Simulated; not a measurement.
Theory: DFT PBE, scalar-relativistic, plane waves, PAW. All cells share a 420 eV cutoff and Γ-centred k meshes spaced about 0.3 Å⁻¹ or finer (0.25 for metals, 2π included). Collinear spin in cells that started with moments and kept them past the coarse steps, no spin elsewhere.

These are static total energies at zero pressure. All come from trial cells, and lower structures may exist.

**Question.** Which of these relaxed structures of ScTiTe3 is the lowest in energy?
A.

```cif
data_structure
_symmetry_space_group_name_H-M 'R3m:H'
_symmetry_Int_Tables_number 160
_cell_length_a 4.0167
_cell_length_b 4.0167
_cell_length_c 31.1418
_cell_angle_alpha 90.000
_cell_angle_beta 90.000
_cell_angle_gamma 120.000
_cell_volume 435.12
loop_
_atom_site_label
_atom_site_type_symbol
_atom_site_symmetry_multiplicity
_atom_site_Wyckoff_symbol
_atom_site_fract_x
_atom_site_fract_y
_atom_site_fract_z
_atom_site_occupancy
Sc1 Sc 3 a 0.33333 0.66667 0.05933 1
Ti1 Ti 3 a 0.33333 0.66667 0.27453 1
Te1 Te 3 a 0.00000 0.00000 0.22446 1
Te2 Te 3 a 0.66667 0.33333 0.11134 1
Te3 Te 3 a 0.66667 0.33333 0.33035 1
```

B.

```cif
data_structure
_symmetry_space_group_name_H-M 'Cmcm'
_symmetry_Int_Tables_number 63
_cell_length_a 3.9086
_cell_length_b 13.2758
_cell_length_c 10.0947
_cell_angle_alpha 90.000
_cell_angle_beta 90.000
_cell_angle_gamma 90.000
_cell_volume 523.81
loop_
_atom_site_label
_atom_site_type_symbol
_atom_site_symmetry_multiplicity
_atom_site_Wyckoff_symbol
_atom_site_fract_x
_atom_site_fract_y
_atom_site_fract_z
_atom_site_occupancy
Sc1 Sc 4 c 0.50000 0.25461 0.75000 1
Ti1 Ti 4 a 0.00000 0.00000 0.50000 1
Te1 Te 4 c 0.50000 0.41173 0.25000 1
Te2 Te 8 f 0.50000 0.14490 0.43805 1
```

C.

```cif
data_structure
_symmetry_space_group_name_H-M 'R-3:H'
_symmetry_Int_Tables_number 148
_cell_length_a 6.9250
_cell_length_b 6.9250
_cell_length_c 20.3520
_cell_angle_alpha 90.000
_cell_angle_beta 90.000
_cell_angle_gamma 120.000
_cell_volume 845.23
loop_
_atom_site_label
_atom_site_type_symbol
_atom_site_symmetry_multiplicity
_atom_site_Wyckoff_symbol
_atom_site_fract_x
_atom_site_fract_y
_atom_site_fract_z
_atom_site_occupancy
Sc1 Sc 3 a 0.00000 0.00000 0.00000 1
Sc2 Sc 3 b 0.33333 0.66667 0.16667 1
Ti1 Ti 6 c 0.00000 0.00000 0.16287 1
Te1 Te 18 f 0.32388 0.32200 0.24910 1
```

D.

```cif
data_structure
_symmetry_space_group_name_H-M 'R-3:H'
_symmetry_Int_Tables_number 148
_cell_length_a 7.0732
_cell_length_b 7.0732
_cell_length_c 19.6131
_cell_angle_alpha 90.000
_cell_angle_beta 90.000
_cell_angle_gamma 120.000
_cell_volume 849.80
loop_
_atom_site_label
_atom_site_type_symbol
_atom_site_symmetry_multiplicity
_atom_site_Wyckoff_symbol
_atom_site_fract_x
_atom_site_fract_y
_atom_site_fract_z
_atom_site_occupancy
Sc1 Sc 6 c 0.33333 0.66667 0.00131 1
Ti1 Ti 6 c 0.00000 0.00000 0.16880 1
Te1 Te 18 f 0.67226 0.00362 0.08657 1
```

**Answer.** C. It has space group R-3 (No. 148); the next, D, with Sc and Ti ordered on corundum sites, space group R-3 (No. 148), lies 47 meV/atom higher. Largest moments: C 0.4 μB, D 0.7 μB, A 0.7 μB, B 0.7 μB. Counting Te atoms around Sc and Ti (those within 1.25 times the shortest such distance or 1.15 times the sum of covalent radii, 1.27 where that leaves under three), the lowest and the next both have Sc 6, Ti 6.

No dispersion correction is applied, so the spacing and binding between layers, chains or molecules are poorly described (R3m), and this can change margins and order among such cells. Spin–orbit coupling, which can matter for Te, is left out. Another magnetic order may lie lower. Cells relaxed within their symmetry can be saddle points. Some candidate types were left out of the draw beforehand, so a known form may be missing.

Cost: 8 of the runs behind this (PBE cell relaxation; inputs of 5 to 10 atoms) took 38 s to 14 min of wall time each (median 3.3 min), on one thread of Intel Xeon 6975P-C (Granite Rapids). Launch command: `dft run input.yaml --threads 1 --pin off --max-ram 2560MiB --backend cpu --events-out ev --progress --plain --runs-dir out`. The hosts were shared, so the times are rough. The program was a development build.
